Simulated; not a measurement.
Computed with an electronic-structure code, DFT PBE, scalar-relativistic, plane waves, PAW. Cutoff 420 eV, Γ-centred meshes of about 0.25 Å⁻¹ or finer for metals and 0.3 Å⁻¹ for insulators (2π included), Gaussian smearing. Collinear spin where magnetic atoms keep a moment.

These are static total energies at zero pressure.

Two forms of TiNb₂Te₄ were relaxed alike.

A. (no moments)

```cif
data_structure
_symmetry_space_group_name_H-M 'P3m1'
_symmetry_Int_Tables_number 156
_cell_length_a 3.6336
_cell_length_b 3.6336
_cell_length_c 16.2726
_cell_angle_alpha 90.000
_cell_angle_beta 90.000
_cell_angle_gamma 120.000
_cell_volume 186.06
loop_
_atom_site_label
_atom_site_type_symbol
_atom_site_symmetry_multiplicity
_atom_site_Wyckoff_symbol
_atom_site_fract_x
_atom_site_fract_y
_atom_site_fract_z
_atom_site_occupancy
Ti1 Ti 1 b 0.33333 0.66667 0.99478 1
Nb1 Nb 1 a 0.00000 0.00000 0.23495 1
Nb2 Nb 1 b 0.33333 0.66667 0.76884 1
Te1 Te 1 c 0.66667 0.33333 0.11371 1
Te2 Te 1 c 0.66667 0.33333 0.88479 1
Te3 Te 1 c 0.66667 0.33333 0.65436 1
Te4 Te 1 c 0.66667 0.33333 0.34879 1
```

B. (ferromagnetic moments up to 0.7 μB)

```cif
data_structure
_symmetry_space_group_name_H-M 'C2/m'
_symmetry_Int_Tables_number 12
_cell_length_a 14.6624
_cell_length_b 3.7575
_cell_length_c 6.6242
_cell_angle_alpha 90.000
_cell_angle_beta 110.010
_cell_angle_gamma 90.000
_cell_volume 342.92
loop_
_atom_site_label
_atom_site_type_symbol
_atom_site_symmetry_multiplicity
_atom_site_Wyckoff_symbol
_atom_site_fract_x
_atom_site_fract_y
_atom_site_fract_z
_atom_site_occupancy
Ti1 Ti 2 a 0.00000 0.00000 0.00000 1
Nb1 Nb 4 i 0.24099 0.00000 0.30936 1
Te1 Te 4 i 0.40387 0.00000 0.68039 1
Te2 Te 4 i 0.35116 0.50000 0.15923 1
```

Question: Which would you expect to be lower, and how large is the difference?

Answer: B is lower, by 77 meV/atom. A has space group P3m1 (No. 156), 26.6 Å³/atom and no gap on its mesh; B has space group C2/m (No. 12), 24.5 Å³/atom and no gap. Counting Te atoms around Nb and Ti (those within 1.25 times the shortest such distance or 1.15 times the sum of covalent radii), A and B both have Ti 6, Nb 6. Their magnetic states differ too, which can make part of the margin. Both come from trial cells of a structure search.

Weakly bound directions are ill-defined at this level, which has no dispersion term (P3m1), and this can change margins and order among such cells. Spin–orbit coupling, which can matter for Te, is left out. The zero gap of P3m1 may come from the functional, which often closes small gaps, or the cell may be a true semimetal. The magnetic state reached may not be the lowest. Trial moments fell under 0.15 μB along the way in P3m1; another start might hold them. Cells relaxed within their symmetry can be saddle points. Some types were kept out of the candidates beforehand, so the set may lack a known form.

Wall-clock times with 7 atoms in the input, where recorded: PBE single point, 52 s on one thread; PBE cell relaxation (2 runs), 8.1 to 13 min each on 1 to 4 threads. They ran on Intel Xeon at 2.5 GHz (Skylake/Cascade Lake). Launch command of the longest: `dft run input.yaml --threads 1 --pin off --max-ram 2560MiB --backend cpu --events-out ev --progress --plain --runs-dir out`. Each time covers all that its run computed. The hosts were shared with other jobs. The program was a development build.
